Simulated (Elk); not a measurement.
Band table of a virtual crystal with nuclear charges 55.78

```
cell (Å)
  0.0000 3.4039 3.4039
  3.4039 0.0000 3.4039
  3.4039 3.4039 0.0000
atom  nuclear charge  fractional position
  1  55.78  0.0000 0.0000 0.0000
```

This is a prototype cell at a chosen volume, and whether it is the ground state is a separate question.

Computed with Elk 11.2.3 (with local patches); functional LDA, scalar-relativistic. Settings: a Γ-centred 10×10×10 k mesh, Fermi–Dirac smearing of 0.054 eV, R·Kmax = 7.5, lmax = 8, sphere radii Z=55.78 2.60 bohr, no spin polarisation. Methods: all-electron APW+lo with Dirac cores.

This run: fcc structure.

Fractional nuclear charges stand for the mean of neighbouring elements (virtual-crystal approximation).

Spin–orbit coupling is left out of the bands (the Dirac cores keep it), which matters for the heavy atoms. Elk's basis wasn't converged run by run.

Path points, in fractions of the reciprocal vectors: Γ (0.000, 0.000, 0.000), X (0.500, 0.000, 0.500), U (0.625, 0.250, 0.625), K (0.375, 0.375, 0.750), L (0.500, 0.500, 0.500), W (0.500, 0.250, 0.750). The distance column jumps between branches of the path. Levels in eV from the Fermi level; bands 7 to 15, counted from the lowest band of the run. The gap is zero.

```
# k(1/Å) point b7 b8 b9 b10 b11 b12 b13 b14 b15
0.000 Γ -13.41 -13.41 -13.41 -2.54 1.74 1.74 1.74 3.01 3.01
0.132 - -13.42 -13.41 -13.41 -2.44 1.60 1.79 1.79 2.83 3.05
0.264 - -13.46 -13.43 -13.43 -2.16 1.27 1.95 1.95 2.38 3.15
0.396 - -13.51 -13.44 -13.44 -1.73 0.91 1.85 2.21 2.21 3.32
0.527 - -13.56 -13.47 -13.47 -1.22 0.59 1.43 2.59 2.59 3.53
0.659 - -13.61 -13.48 -13.48 -0.77 0.34 1.26 3.08 3.08 3.74
0.791 - -13.64 -13.50 -13.50 -0.54 0.19 1.40 3.67 3.67 3.92
0.923 X -13.65 -13.50 -13.50 -0.49 0.14 1.54 3.98 4.26 4.26
1.032 - -13.65 -13.51 -13.50 -0.43 0.17 1.47 3.61 4.08 4.20
1.140 - -13.63 -13.53 -13.49 -0.26 0.25 1.29 3.15 3.57 4.02
1.249 U -13.61 -13.56 -13.48 -0.03 0.29 1.09 2.76 3.26 3.75
1.814 K -13.61 -13.56 -13.48 -0.03 0.29 1.09 2.76 3.26 3.75
1.937 - -13.58 -13.58 -13.47 0.11 0.32 0.90 2.43 3.35 3.39
2.059 - -13.60 -13.54 -13.45 -0.30 0.69 0.79 2.23 3.02 3.90
2.182 - -13.59 -13.51 -13.44 -0.83 0.78 1.09 2.17 2.66 4.20
2.304 - -13.56 -13.47 -13.43 -1.36 0.89 1.47 2.24 2.35 3.67
2.426 - -13.51 -13.44 -13.42 -1.84 1.09 1.76 2.09 2.41 3.21
2.549 - -13.46 -13.42 -13.41 -2.21 1.36 1.84 1.90 2.66 3.01
2.671 - -13.42 -13.41 -13.41 -2.45 1.62 1.78 1.78 2.90 2.99
2.793 Γ -13.41 -13.41 -13.41 -2.54 1.74 1.74 1.74 3.01 3.01
2.927 - -13.43 -13.41 -13.41 -2.44 1.60 1.78 1.78 2.94 2.94
3.060 - -13.48 -13.42 -13.42 -2.16 1.31 1.87 1.87 2.84 2.84
3.193 - -13.54 -13.43 -13.43 -1.74 1.01 1.87 1.87 2.94 2.94
3.326 - -13.60 -13.43 -13.43 -1.27 0.81 1.77 1.77 3.30 3.30
3.459 - -13.65 -13.44 -13.44 -0.90 0.74 1.66 1.66 3.74 3.74
3.593 L -13.67 -13.44 -13.44 -0.77 0.75 1.62 1.62 3.97 3.97
3.701 - -13.66 -13.45 -13.45 -0.70 0.70 1.53 1.68 3.93 4.01
3.810 - -13.65 -13.48 -13.45 -0.50 0.58 1.32 1.84 3.76 4.12
3.919 - -13.63 -13.51 -13.47 -0.19 0.42 1.08 2.07 3.48 4.29
4.028 - -13.61 -13.54 -13.48 0.18 0.28 0.88 2.18 3.41 4.41
4.136 - -13.59 -13.57 -13.50 0.18 0.53 0.75 2.01 3.80 4.42
4.245 W -13.58 -13.58 -13.50 0.15 0.71 0.71 1.86 4.27 4.57
4.361 - -13.61 -13.55 -13.50 0.01 0.47 0.98 2.12 4.27 4.56
4.476 - -13.63 -13.52 -13.50 -0.24 0.29 1.25 2.73 4.27 4.49
4.591 - -13.65 -13.51 -13.50 -0.42 0.18 1.46 3.47 4.27 4.33
4.707 X -13.65 -13.50 -13.50 -0.49 0.14 1.54 3.98 4.26 4.26
```

Timing: the Elk run behind this took 27 s (wall time) on one thread of Arm Neoverse N1. The command was `OMP_NUM_THREADS=1 elk`. The host was shared with other jobs.
